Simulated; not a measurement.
All numbers below come from an electronic-structure code, DFT PBE, scalar-relativistic, plane waves, PAW. Settings: cutoff 420 eV, Γ-centred meshes spaced at most about 0.3 Å⁻¹ (2π included), Gaussian smearing. No spin polarisation.

All energies are static (0 K, no zero-point motion).

Compare these two cells of GeSb₂Te₄, each relaxed at this level.

A.

```cif
data_structure
_symmetry_space_group_name_H-M 'Fd-3m:1'
_symmetry_Int_Tables_number 227
_cell_length_a 12.7073
_cell_length_b 12.7073
_cell_length_c 12.7073
_cell_angle_alpha 90.000
_cell_angle_beta 90.000
_cell_angle_gamma 90.000
_cell_volume 2051.90
loop_
_atom_site_label
_atom_site_type_symbol
_atom_site_symmetry_multiplicity
_atom_site_Wyckoff_symbol
_atom_site_fract_x
_atom_site_fract_y
_atom_site_fract_z
_atom_site_occupancy
Ge1 Ge 8 a 0.25000 0.25000 0.25000 1
Sb1 Sb 16 d 0.12500 0.62500 0.12500 1
Te1 Te 32 e 0.11928 0.38072 0.11928 1
```

B.

```cif
data_structure
_symmetry_space_group_name_H-M 'R-3m:H'
_symmetry_Int_Tables_number 166
_cell_length_a 4.3083
_cell_length_b 4.3083
_cell_length_c 42.2965
_cell_angle_alpha 90.000
_cell_angle_beta 90.000
_cell_angle_gamma 120.000
_cell_volume 679.89
loop_
_atom_site_label
_atom_site_type_symbol
_atom_site_symmetry_multiplicity
_atom_site_Wyckoff_symbol
_atom_site_fract_x
_atom_site_fract_y
_atom_site_fract_z
_atom_site_occupancy
Ge1 Ge 3 a 0.00000 0.00000 0.00000 1
Sb1 Sb 6 c 0.66667 0.33333 0.75472 1
Te1 Te 6 c 0.33333 0.66667 0.79506 1
Te2 Te 6 c 0.33333 0.66667 0.95983 1
```

Problem. Which would you expect to be lower, and how large is the difference?

Solution. B is lower, by 92 meV/atom. A has the spinel type, space group Fd-3m (No. 227), 36.6 Å³/atom and a gap of 0.53 eV on its mesh; B has space group R-3m (No. 166), 32.4 Å³/atom and a gap of 0.49 eV. Counting all near atoms (for each partner element, those within 1.25 times its shortest distance or 1.15 times the sum of covalent radii, where it is the nearest in units of that sum or under 1.3; a slash parts the counts of unlike sites), A has Ge 4, Sb 6, Te 4 and B has Ge 6, Sb 6, Te 3/6. In A, around Ge lie 4 Te at 2.88 Å; around Sb lie 6 Te at 3.11 Å; around Te lie 1 Ge at 2.88 Å and 3 Sb at 3.11 Å. In B, Ge has 6 Te at 3.01 Å; Sb has 3 Te at 3.02 Å and 3 Te at 3.21 Å; Te on its first site has 3 Sb at 3.02 Å; 1 more site not described. Both come from invented guesses.

No dispersion correction is applied, so the spacing and binding between layers, chains or molecules are poorly described (R-3m), and this can change margins and order among such cells. Spin–orbit coupling, which can matter for Sb and Te, is left out. Kohn–Sham gaps at this level usually fall short of measured ones. The missing spin–orbit coupling can work the other way here. Cells relaxed within their symmetry can be saddle points.
